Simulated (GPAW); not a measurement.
Crystal: TiI2.

```
CELL_PARAMETERS angstrom
0.00000 3.66704 3.66704
3.66704 0.00000 3.66704
3.66704 3.66704 0.00000
ATOMIC_POSITIONS crystal
Ti 0.00000 0.00000 0.00000
I 0.25000 0.25000 0.25000
I 0.75000 0.75000 0.75000
```

The cell comes from a database or a generator and needn't be the stable form of this composition.

```yaml
Program: GPAW 26.7.0
Task: relaxation of cell and atoms
Functional: PBE
Dispersion: D4
Potentials_or_basis: GPAW PAW data sets (gpaw-data 1.2.1)
Cutoff: 600 eV
Basis: pw
k_mesh: 6 × 6 × 6
Occupations: fermi-dirac, width 0.05 eV
Spin: no spin polarisation
```

At the start: pressure -4.3 GPa; volume 32.87 Å³/atom.

**Question.** How do energy, volume and symmetry change on relaxing?

**Answer.** Over 5 steps the energy falls by 58.2 meV/atom and the volume is 28.89 Å³/atom (-12.1 %); space group Fm-3m (No. 225, to 0.05 Å).

The path:
| step | energy change (eV) | largest force (eV/Å) | pressure (GPa) | volume (Å³) |
| --- | --- | --- | --- | --- |
| 1 | 0.0000 | 0.0000 | -4.25 | 98.62 |
| 2 | -0.0309 | 0.0000 | -3.96 | 97.40 |
| 3 | -0.1638 | 0.0000 | 1.32 | 84.32 |
| 4 | -0.1744 | 0.0000 | -0.23 | 87.09 |
| 5 | -0.1745 | 0.0000 | -0.01 | 86.67 |

Final structure:
```cif
data_structure
_symmetry_space_group_name_H-M 'P 1'
_symmetry_Int_Tables_number 1
_cell_length_a 4.9673
_cell_length_b 4.9673
_cell_length_c 4.9673
_cell_angle_alpha 59.999
_cell_angle_beta 59.999
_cell_angle_gamma 59.999
_cell_volume 86.67
loop_
_atom_site_label
_atom_site_type_symbol
_atom_site_fract_x
_atom_site_fract_y
_atom_site_fract_z
_atom_site_occupancy
Ti1 Ti 0.00000 0.00000 0.00000 1
I1 I 0.25000 0.25000 0.25000 1
I2 I 0.75000 0.75000 0.75000 1
```

Caveat: the real-space grid changes only in steps as the cell moves; pairwise dispersion overbinds metals, which lowers pressure and volume.

Cost: the PBE+D4 cell relaxation behind this (3 atoms in its input) needed 3.4 min on one thread of Arm Neoverse V2. The host was shared with other jobs.
